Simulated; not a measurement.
## BP (wurtzite): the band gap by level of theory

All numbers come from a plane-wave code. (Calculated; spin-unpolarised; the phase may be known or hypothetical.)

BP (wurtzite), relaxed with r2SCAN. It is hexagonal, P6_3mc (No. 186); a = 3.191 Å, c = 5.295 Å in the conventional setting, 11.67 Å³ an atom. B has 4 P at 1.96–1.98 Å; P has 4 B at 1.96–1.98 Å.

```cif
data_structure
_symmetry_space_group_name_H-M 'P6_3mc'
_symmetry_Int_Tables_number 186
_cell_length_a 3.1908
_cell_length_b 3.1908
_cell_length_c 5.2954
_cell_angle_alpha 90.000
_cell_angle_beta 90.000
_cell_angle_gamma 120.000
_cell_volume 46.69
loop_
_atom_site_label
_atom_site_type_symbol
_atom_site_symmetry_multiplicity
_atom_site_Wyckoff_symbol
_atom_site_fract_x
_atom_site_fract_y
_atom_site_fract_z
_atom_site_occupancy
B1 B 2 b 0.33333 0.66667 0.00043 1
P1 P 2 b 0.33333 0.66667 0.37457 1
```

Relaxed lattice by functional, symmetry kept:

| functional | k mesh | a (Å) | c (Å) | volume (Å³/atom) |
| --- | --- | --- | --- | --- |
| PBE | 12×12×4 | 3.200 | 5.305 | 11.76 |
| r2SCAN | 12×12×4 | 3.191 | 5.295 | 11.67 |
| PBEsol | 12×12×4 | 3.180 | 5.274 | 11.54 |
| LDA | 12×12×4 | 3.159 | 5.241 | 11.32 |
| HSE06 | 6×6×4 | 3.184 | 5.276 | 11.58 |

On this one geometry the levels give:
```csv
level,k mesh,gap (eV),kind,edges,least direct gap (eV),rough cost
LDA,12×12×6,0.92,indirect,Γ → K,2.72,3 core-seconds
PBE,12×12×6,1.04,indirect,Γ → K,2.75,4 core-seconds
r2SCAN,12×12×6,1.19,indirect,Γ → K,2.90,6 core-seconds
r2SCANh,6×6×4,1.69,indirect,Γ → K,3.48,60 core-seconds
HSE06,6×6×4,1.70,indirect,Γ → K,3.62,50 core-seconds
DDH-PBE0,6×6×4,1.62,indirect,Γ → K,3.43,60 core-seconds
PBE0,6×6×4,2.39,indirect,Γ → K,4.33,50 core-seconds
LC-ωPBE,6×6×4 alone,6.09,indirect,Γ → K,8.33,26 core-seconds
"G0W0@PBE (139 empty bands, 120 eV, 6×6×4)",6×6×4,1.58,–,Γ → K (mesh),–,60 core-seconds
"G0W0@PBE (345 empty bands, 220 eV, 6×6×4)",6×6×4,1.70,–,Γ → K (mesh),–,8 core-minutes
```
PBE: smearing of 0.02 eV; the others have fixed occupations.
Wave cutoffs: 420 eV, 500 eV (r2SCAN, r2SCANh).
A mesh marked alone had no extra points solved.
The G0W0 gap is PBE's gap over the path plus the quasiparticle shift read on the mesh. The G0W0 figures hold for the stated bands, cutoff and mesh and aren't extrapolated.
Costs come from shared machines and give only the order; PBE's includes the band path.

The HSE06 gap is indirect, 1.70 eV (Γ to K), below the direct gap of 3.62 eV at Γ. With r2SCAN, at Γ the top three valence levels group as 2+1 from the top, spread over 468 meV.

Taking G0W0@PBE (345 empty bands, 220 eV, 6×6×4), 1.70 eV, as the yardstick (a computed one, not at the basis limit), HSE06 comes nearest, 0.00 eV off, at about 7 times r2SCAN's cost; G0W0 itself took about 80 times r2SCAN's cost. The others: r2SCANh -0.01, DDH-PBE0 -0.08, r2SCAN -0.51, PBE -0.66, PBE0 +0.69, LDA -0.78, LC-ωPBE +4.39 eV. The yardstick still moved by +0.13 eV in its last step of bands and cutoff, so this order can change. r2SCAN covers 23 % of the step from PBE to HSE06, while HSE06 needs about 7 times r2SCAN's cost (on a coarser mesh). All these functionals give a gap of the same kind, indirect.

On the PBEsol cell (a = 3.180 Å, c = 5.274 Å), with PBEsol: All optical modes at Γ are real, from 209 to 808 cm⁻¹ without the longitudinal term; this says nothing of other wave vectors. With the long-range field the highest mode reaches 814 cm⁻¹. By the program's warning the force constants, and with them frequencies and ε⁰, aren't converged on this mesh. ε∞: 9.08 along x and y, 9.60 along z. With the ions relaxed, ε⁰ is 9.2 along x and y, 9.7 along z. Born charges, averaged over directions: B -0.59, P +0.59 e.

The meshes of the hybrids are coarse, so their gaps aren't converged to the digits shown.

The splittings at Γ are without spin-orbit coupling, which regroups them where it is of like size or larger.
